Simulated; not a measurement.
Method: DFT PBE, scalar-relativistic, plane waves, PAW. All cells share a 420 eV cutoff and Γ-centred k meshes spaced about 0.3 Å⁻¹ or finer (0.25 for metals, 2π included). No spin polarisation.

This relaxed BeAl4Tl2 cell comes from a structure search over trial cells.

```
Be Al Tl
1.0
     3.95561   -0.00206   -0.01029
     0.00309    5.39669    0.08620
     0.01856    0.34304    6.94054
Be Al Tl
1 4 2
Direct
  0.00000 0.00000 0.50000
  0.50001 0.76145 0.41507
  0.00001 0.39786 0.32013
  0.49999 0.23855 0.58493
  0.99999 0.60214 0.67987
  0.00000 0.00000 0.00000
  0.50000 0.50000 0.00000
```

Wave vectors count in units of this cell's reciprocal vectors.

Question: Is it a true minimum?

Answer: No. The phonons on a 2×1×1 q mesh of the computed 7-atom cell go imaginary, to 96i cm⁻¹ at q = (-0.50, 0.00, 0.00). (Phonon run: 8×6×6 k mesh, Gaussian smearing of 0.10 eV.) With atoms moved at random and symmetry off, it falls by 19 meV/atom into Pm (No. 6). Conventional cell: a = 5.352 Å, b = 3.930 Å, c = 7.233 Å, β = 103.4°. Be has 6 Al at 2.43–2.49 Å and 1 Tl at 2.88 Å; Al on its first site is surrounded by 2 Be at 2.45 Å, 6 Al at 2.76–2.89 Å and 1 Tl at 2.90 Å; around Al on its second site lie 1 Be at 2.49 Å, 5 Al at 2.78–2.94 Å and 1 Tl at 2.89 Å; around Tl on its first site lie 1 Be at 2.88 Å, 5 Al at 2.89–3.14 Å and 4 Tl at 3.46–3.51 Å; 3 more sites not described.

```
Be Al Tl
1.0
     5.35220    0.00000    0.00000
     0.00000    3.93006    0.00000
    -1.67435    0.00000    7.03618
Be Al Tl
1 4 2
Direct
  0.92473 0.00000 0.50642
  0.64457 0.50000 0.44163
  0.25848 0.00000 0.31646
  0.19729 0.50000 0.57411
  0.59794 0.00000 0.69892
  0.16194 0.00000 0.90628
  0.71504 0.50000 0.05619
```

Spin–orbit coupling, which can matter for Tl, is left out. Phonons of metals hang on the k mesh and the smearing.

Wall times, where recorded: PBE phonon run, 8.2 min on 3 threads; PBE cell relaxation (7 atoms), 9.3 min on one thread. They ran on Intel Xeon Platinum 8488C (Sapphire Rapids). Launch command of the longer: `dft run input.yaml --threads 1 --pin off --max-ram 2560MiB --backend cpu --events-out ev --progress --plain --runs-dir out`. Each time covers all that its run computed. The hosts were shared, and the program was a development build.
